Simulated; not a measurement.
CdS, h-MgO type, relaxed with r2SCAN, was run in a PAW code under altered settings. All numbers are computed, without spin polarisation but where a row says otherwise.

```xyz
4
Lattice="4.4085 0.0000 0.0000 -2.2043 3.8179 0.0000 0.0000 0.0000 5.7481" Properties=species:S:1:pos:R:3 pbc="T T T"
Cd    0.0000    2.5453    1.4370
Cd    2.2043    1.2726    4.3111
S     2.2043    1.2726    1.4370
S     0.0000    2.5453    4.3111
```

The base run's other keys:
```yaml
kpoints:
  mp_grid: { grid: [6, 6, 2] }
hamiltonian:
  xc: hse06
scf:
  occupations: { method: fixed }
  n_extra_bands: 5
```

It takes 13 iterations with 1885 plane waves at 420 eV and 14 k points, and leaves a mean stress of +0.25 GPa. The gap over this mesh is 2.070 eV.

Outcomes, with energy and stress as changes against the base:
```tsv
setting	outcome	ΔF (meV/atom)	Δ mean stress (GPa)	gap on the mesh (eV)	iterations
PBE hybrid, exx coeff -0.2, omega 0.5 1/Å	refused	–	–	–	–
scf.exx.max_outer_iter: 1	refused	–	–	–	–
scf.mixing.beta: 0.005	converged	0.0	0.0	2.070	16
basis.ecutwfc: 750	converged	-5.1	0.0	2.070	14
```
A dash marks a value that wasn't obtained or can't be compared. Stress is positive in compression. The base's mesh is coarse for a hybrid, so its own values aren't converged.

- PBE hybrid, exx coeff -0.2, omega 0.5 1/Å. The input is refused before any iteration. Error: invalid value for `hamiltonian.xc.exx.coeff`: must be finite and in (0, 1]; got -0.2
- scf.exx.max_outer_iter: 1. The program doesn't start. Error: invalid value for `scf.exx.max_outer_iter`: an exchange loop that starts behind the semilocal warm-up accepts no state before cycle 2, and this deck runs one: type 2 or more, or drop the key
- basis.ecutwfc: 750. 4489 plane waves in place of 1885. The free energy moves by -5.1 meV an atom, the mean stress by 0.0 GPa and the gap on the mesh by 0.000 eV (to 2.070). The base cutoff was converged to that degree.

Within 1 meV an atom, 0.1 GPa and 0.005 eV of the base stay: scf.mixing.beta: 0.005.

Spin-orbit coupling is left out.

The stress of a hybrid is loosely converged in these runs.

The meshes of the hybrids are coarse, so their gaps aren't converged to the digits shown.
